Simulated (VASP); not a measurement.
# AlGaN2 (R3m) in VASP: single point with PBE

Aim: the single point of AlGaN2 with PBE.

Program: VASP 6.6.1. These are calculated values, not measurements. Logs are shortened: lines on timing, memory, paths and dates and some standing lists are left out, and cuts for length are marked.

### 1 The crystal as given

The structure is trigonal, space group R3m (No. 160). The conventional cell has a = 3.135 Å, b = 3.135 Å, c = 15.360 Å, α = 90.00°, β = 90.00°, γ = 120.00°. Around Al (site symmetry 3m) lie 4 N at 1.88 to 1.91 Å. Ga (site symmetry 3m) is surrounded by 4 N at 1.93 to 1.96 Å. N (site symmetry 3m) has 3 Al at 1.91 Å and 1 Ga at 1.96 Å as nearest neighbours. N (site symmetry 3m) is surrounded by 1 Al at 1.88 Å and 3 Ga at 1.93 Å.

The cell was built by a generator and needn't be a form met in nature.

### 2 Single point, PBE

File INCAR:

```
ALGO = Normal ; EDIFF = 1E-6
ENCUT = 520 ; GGA = PE
ISIF = 2 ; ISMEAR = 0
LASPH = T ; LCHARG = F
LREAL = F ; LWAVE = F
NBANDS = 21 ; NELM = 100
PREC = Accurate ; SIGMA = 0.01
```

File KPOINTS:

```
k-points
0
Gamma
  8 8 8
```

File POSCAR:

```
AlGaN2
1.0
    1.5677238938      0.9051258121      5.1201613511
   -1.5677238938      0.9051258121      5.1201613511
    0.0000000000     -1.8102516242      5.1201613511
Al Ga N
1 1 2
Direct
    1.0002576468      0.0002576468      0.0002576468
    0.4997971946      0.4997971946      0.4997971946
    0.3723428200      0.3723428200      0.3723428200
    0.8776023386      0.8776023386      0.8776023386
```

Potentials or basis: VASP PAW PBE potentials, release 64 (Al, Ga_d, N).

Command:

```sh
$ cat potpaw_PBE.64/Al/POTCAR potpaw_PBE.64/Ga_d/POTCAR potpaw_PBE.64/N/POTCAR > POTCAR
$ mpirun -np 1 vasp_std > vasp.out
```

OUTCAR:

```text
EDIFF = 1E-6
   ENCUT = 520
   GGA = PE
   ISIF = 2
   ISMEAR = 0
   LASPH = T
   LREAL = F
   NELM = 100
   PREC = Accurate

 ion  position               nearest neighbor table
   1  0.000  0.000  0.000-   4 1.88   3 1.91   3 1.91   3 1.91   2 3.13   2 3.13   2 3.13   2 3.14
                             2 3.14   2 3.14
   2  0.500  0.500  0.500-   4 1.93   4 1.93   4 1.93   3 1.96   1 3.13   1 3.13   1 3.13   1 3.14
                             1 3.14   1 3.14
   3  0.372  0.372  0.372-   1 1.91   1 1.91   1 1.91   2 1.96
   4  0.878  0.878  0.878-   1 1.88   2 1.93   2 1.93   2 1.93

  LATTYP: Found a trigonal (rhomboedric) cell.
 ALAT       =     5.4307516242
 COS(alpha) =     0.8333331340

  Lattice vectors:

 A1 = (   1.5677238938,   0.9051258121,   5.1201613511)
 A2 = (  -1.5677238938,   0.9051258121,   5.1201613511)
 A3 = (   0.0000000000,  -1.8102516242,   5.1201613511)

Analysis of symmetry for initial positions (statically):
=====================================================================
 Subroutine PRICEL returns:
 Original cell was already a primitive cell.

 Routine SETGRP: Setting up the symmetry group for a
 trigonal (rhombohedral) supercell.

 Subroutine GETGRP returns: Found  6 space group operations
 (whereof  6 operations were pure point group operations)
 out of a pool of 12 trial point group operations.

The static configuration has the point symmetry C_3v.

Analysis of symmetry for dynamics (positions and initial velocities):
=====================================================================
 Subroutine PRICEL returns:
 Original cell was already a primitive cell.

 Routine SETGRP: Setting up the symmetry group for a
 trigonal (rhombohedral) supercell.

 Subroutine GETGRP returns: Found  6 space group operations
 (whereof  6 operations were pure point group operations)
 out of a pool of 12 trial point group operations.

The dynamic configuration has the point symmetry C_3v.

 Subroutine INISYM returns: Found  6 space group operations
 (whereof  6 operations are pure point group operations),
 and found     1 'primitive' translations

----------------------------------------------------------------------------------------

                                     Primitive cell

[... 91 lines left out ...]
   LASPH  =      T    aspherical Exc in radial PAW
   ENCUT  =  520.0 eV  38.22 Ry    6.18 a.u.  10.10 10.10 10.10*2*pi/ulx,y,z
   NELM   =    100;   NELMIN=  2; NELMDL= -5     # of ELM steps
   EDIFF  = 0.1E-05   stopping-criterion for ELM
   LREAL  =      F    real-space projection
   EDIFFG = 0.1E-04   stopping-criterion for IOM
   NSW    =      0    number of steps for IOM
   IBRION =     -1    ionic relax: 0-MD 1-quasi-New 2-CG
   NFREE  =      0    steps in history (QN), initial steepest desc. (CG)
   ISIF   =      2    stress and relaxation
   ISYM   =      2    0-nonsym 1-usesym 2-fastsym
   POTIM  = 0.5000    time-step for ionic-motion
   TEBEG  =    0.0;   TEEND  =   0.0 temperature during run
   PSTRESS=    0.0 pullay stress
   NELECT =      26.0000    total number of electrons
   NUPDOWN=      -1.0000    fix difference up-down
   EMIN   =  10.00;   EMAX   =-10.00  energy-range for DOS
   EFERMI =   0.00;   METHOD = LEGACY
   ISMEAR =     0;   SIGMA  =   0.01  broadening in eV -4-tet -1-fermi 0-gaus
   EFERMI_NEDOS =   21; number of points for ismear=-14 and -15
   IALGO  =     38    algorithm
   IMIX   =      4    mixing-type and parameters
     AMIX     =   0.40;   BMIX     =  1.00
     AMIX_MAG =   1.60;   BMIX_MAG =  1.00
  volume/ion in A,a.u.               =      10.90        73.54
  Fermi-wavevector in a.u.,A,eV,Ry     =   1.378039  2.604116 25.837343  1.898991
  Thomas-Fermi vector in A             =   2.503137
   LORBIT       =      0    0 simple, 1 ext, 2 COOP (PROOUT), +10 PAW based schemes
   GGA     = PE    functional components
   LHFCALC =     F    Hartree Fock is set to
   AEXX    =    0.0000 exact exchange contribution
   IVDW    =     0    specifies the selected vdW correction
   LEPSILON=     F    determine dielectric tensor
   LRPA    =     F    only Hartree local field effects (RPA)
 non-spin polarized calculation
 Gauss-broadening in eV      SIGMA  =   0.01
  energy-cutoff  :      520.00
  volume of cell :       43.59
 maximum number of plane-waves:      1194
   NGX = 21   NGY = 21   NGZ = 21

 number of electron      26.0000004 magnetization

 Free energy of the ion-electron system (eV)
  ---------------------------------------------------
  ext. energy  EPLUGINS =         0.00000000
  ---------------------------------------------------
  free energy    TOTEN  =       -26.95519298 eV

  energy without entropy =      -26.95519298  energy(sigma->0) =      -26.95519298

 E-fermi :   5.8612     XC(G=0): -11.3355

 val. band max:        5.7892800361   @ k =   0.0000   0.0000   0.0000
 cond. band min:       8.5107713380   @ k =   0.0000   0.0000   0.0000
 fundamental gap:      2.7214913019
 Fermi energy:         5.8611895660

 k-point     1 :       0.0000    0.0000    0.0000
  band No.  band energies     occupation
      1      -9.8709      2.00000
      2      -8.5916      2.00000
      3      -7.3669      2.00000
      4      -7.3669      2.00000
      5      -7.0898      2.00000
      6      -7.0898      2.00000
[... 565 lines left out ...]
     20      17.6968      0.00000
     21      18.4209      0.00000

 [... further k-points ...]

------------------------ aborting loop because EDIFF is reached ----------------------------------------

  FORCE on cell =-STRESS in cart. coord.  units (eV):
  Direction    XX          YY          ZZ          XY          YZ          ZX
  --------------------------------------------------------------------------------------
  -------------------------------------------------------------------------------------
  Total        1.4473133      1.4473133      1.4398069      0.0000000      0.0000000     -0.0000000
  in kB       53.1936392     53.1936392     52.9177548      0.0000000      0.0000000     -0.0000000
  external PRESSURE =      53.1016777 kB  Pullay stress =       0.0000000 kB

 VOLUME and BASIS-vectors are now :
 -----------------------------------------------------------------------------
  energy-cutoff  :      520.00
  volume of cell :       43.59
      direct lattice vectors                 reciprocal lattice vectors
     1.567723894  0.905125812  5.120161351     0.318933711  0.184136464  0.065102115
    -1.567723894  0.905125812  5.120161351    -0.318933711  0.184136464  0.065102115
     0.000000000 -1.810251624  5.120161351     0.000000000 -0.368272928  0.065102115

 POSITION                                       TOTAL-FORCE (eV/Angst)
 -----------------------------------------------------------------------------------
      0.00000      0.00000      0.00396         0.000000      0.000000      0.009313
      0.00000      0.00000      7.67713         0.000000      0.000000     -0.007969
      0.00000      0.00000      5.71937         0.000000     -0.000000     -0.092981
      0.00000      0.00000     13.48040         0.000000      0.000000      0.091637
 -----------------------------------------------------------------------------------
    total drift:                                0.000000      0.000000      0.000114

  FREE ENERGIE OF THE ION-ELECTRON SYSTEM (eV)
  ---------------------------------------------------
  free  energy   TOTEN  =       -26.9551929827 eV

  energy  without entropy=      -26.9551929827  energy(sigma->0) =      -26.95519298
```

stdout:

```text
POSCAR found type information on POSCAR AlGaN
 POSCAR found :  3 types and       4 ions
 scaLAPACK will be used
 LDA part: xc-table for (Slater+PW92), standard interpolation
 POSCAR, INCAR and KPOINTS ok, starting setup
 FFT: planning ... GRIDC
 FFT: planning ... GRID_SOFT
 FFT: planning ... GRID
 WAVECAR not read
 entering main loop
```

It took 61 s on 1 thread of Intel Xeon 6975P-C (Granite Rapids), shared host; peak memory 0.26 GiB.

Results:

| Property | Result |
| --- | --- |
| Free energy | -26.9552 eV |
| Pressure | 5.3 GPa |
| Largest force | 0.093 eV/Å |
| Band gap on the k mesh | 2.72 eV, direct |

Forces in eV/Å, atoms in the order of the input:
```
Al   0.000  0.000  0.009
Ga   0.000  0.000 -0.008
N    0.000  0.000 -0.093
N    0.000  0.000  0.092
```

A k mesh can miss the band edges.
